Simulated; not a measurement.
MgO (rocksalt), relaxed with r2SCAN, was run in a PAW code under altered settings. All numbers are computed, without spin polarisation but where a row says otherwise.

```
Mg O
1.0
     0.00000    2.10217    2.10217
     2.10217    0.00000    2.10217
     2.10217    2.10217    0.00000
Mg O
1 1
Direct
  0.00000 0.00000 0.00000
  0.50000 0.50000 0.50000
```

The base run's other keys:
```yaml
kpoints:
  mp_grid: { grid: [6, 6, 6] }
hamiltonian:
  xc: hse06
scf:
  occupations: { method: fixed }
  n_extra_bands: 4
```

It takes 12 iterations with 339 plane waves at 420 eV and 16 k points, and leaves a mean stress of -0.35 GPa. The gap over this mesh is 6.542 eV. It ran on 4 threads of Arm Neoverse N1 (shared host).

Outcomes, with energy and stress as changes against the base:
```
                                    setting    outcome  ΔF (meV/atom)  Δ mean stress (GPa)  gap on the mesh (eV)  iterations  wall time
  PBE hybrid, exx coeff 0.15, omega 0.3 1/Å  converged              –                 +2.5                 5.685           9      4.4 s
     PBE hybrid, exx coeff 0.75, unscreened  converged              –                -10.6                12.551          17      5.4 s
   PBE hybrid, exx coeff 0.2, omega 0.3 1/Å  converged              –                 +1.3                 5.988           9      4.5 s
PBE hybrid, exx coeff 0.4, omega 0.2078 1/Å  converged              –                 -3.4                 7.636          13      5.2 s
   PBE hybrid, exx coeff 1.5, omega 0.5 1/Å    refused              –                    –                     –           –     0.04 s
```
A dash marks a value that wasn't obtained or can't be compared. Stress is positive in compression. The base took 4.6 s.

- PBE hybrid, exx coeff 0.15, omega 0.3 1/Å. That is 15 % exact exchange, screened with ω = 0.3 1/Å, against HSE06's 25 % screened at 0.208 1/Å. The mean stress moves by +2.5 GPa and the gap on the mesh by -0.857 eV (to 5.685). Totals of different functionals aren't comparable.
- PBE hybrid, exx coeff 0.75, unscreened. That is 75 % exact exchange, at all ranges, against HSE06's 25 % screened at 0.208 1/Å. The mean stress moves by -10.6 GPa and the gap on the mesh by +6.009 eV (to 12.551). Totals of different functionals aren't comparable.
- PBE hybrid, exx coeff 0.2, omega 0.3 1/Å. That is 20 % exact exchange, screened with ω = 0.3 1/Å, against HSE06's 25 % screened at 0.208 1/Å. The mean stress moves by +1.3 GPa and the gap on the mesh by -0.554 eV (to 5.988). Totals of different functionals aren't comparable.
- PBE hybrid, exx coeff 0.4, omega 0.2078 1/Å. That is 40 % exact exchange, screened with ω = 0.2078 1/Å, against HSE06's 25 % screened at 0.208 1/Å. The mean stress moves by -3.4 GPa and the gap on the mesh by +1.094 eV (to 7.636). Totals of different functionals aren't comparable.
- PBE hybrid, exx coeff 1.5, omega 0.5 1/Å. It is rejected at once. Error: invalid value for `hamiltonian.xc.exx.coeff`: must be finite and in (0, 1]; got 1.5

The program warns that its thresholds are loose for a hybrid's stress.

The meshes of the hybrids are coarse, so their gaps aren't converged to the digits shown.
